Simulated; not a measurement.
Free-standing sheet of LaSI:

```yaml
crystal:
  lattice:
    - [4.42835, 0.00000, 0.00000]
    - [-2.21417, 3.83506, 0.00000]
    - [0.00000, 0.00000, 32.00000]
  periodic: [true, true, false]
  atoms:
    - { symbol: La, position: [0.00000, 0.00000, 0.51094] }
    - { symbol: S, position: [0.33333, 0.66667, 0.54451] }
    - { symbol: I, position: [0.66667, 0.33333, 0.44455] }
```

Level of theory: DFT PBE+D3(BJ), scalar-relativistic, plane waves, PAW. Plane waves to 420 eV, a k mesh through Γ of 6×6×1 on the computed 3-atom cell and Gaussian smearing (0.02 eV); no spin polarisation. The sheet is isolated along c (Coulomb cut-off).

Without a field its gap is 3.33 eV.

**Question.** An external electric field is applied along +c with the atoms held. How do the gap, the energy and the largest force respond?

**Answer.** 
```
field (V/Å)      gap  ΔE (meV/cell)  largest force (eV/Å)
      -0.20  3.30 eV          -12.9                 0.109
      +0.10  3.35 eV           -0.4                 0.049
      +0.20  3.37 eV           -5.3                 0.103
      +0.35  3.39 eV          -21.2                 0.183
```

All gaps are read on the mesh alone; along a band path they come out up to 0.01 eV smaller.

Spin-orbit coupling is left out, which matters for the bands of heavy elements. Empty f levels come out too low without a Hubbard U and can form the conduction band's edge or flat bands above it. The sheet is a generated trial structure of the 1T type, which may not exist.

The energies follow ΔE = −p·F − ½·α·F² with |p| = 0.019 e·Å and α = 0.456 e·Å²/V a cell (6.6 Å³ as a polarisability volume), for clamped atoms.

Wall-clock times with 3 atoms in the input: PBE+D3(BJ) single point (4 runs), 4.3 to 4.6 s each; PBE+D3(BJ) cell relaxation, 4.7 s. They ran on 2 threads of AMD EPYC 9R45 (Zen 5). Launch command: `dft run input.yaml --threads 2 --pin off --max-ram 5632MiB --backend cpu --events-out ev --progress --plain --runs-dir out`. This isn't a like-for-like benchmark. The hosts were shared, and the program was a development build.
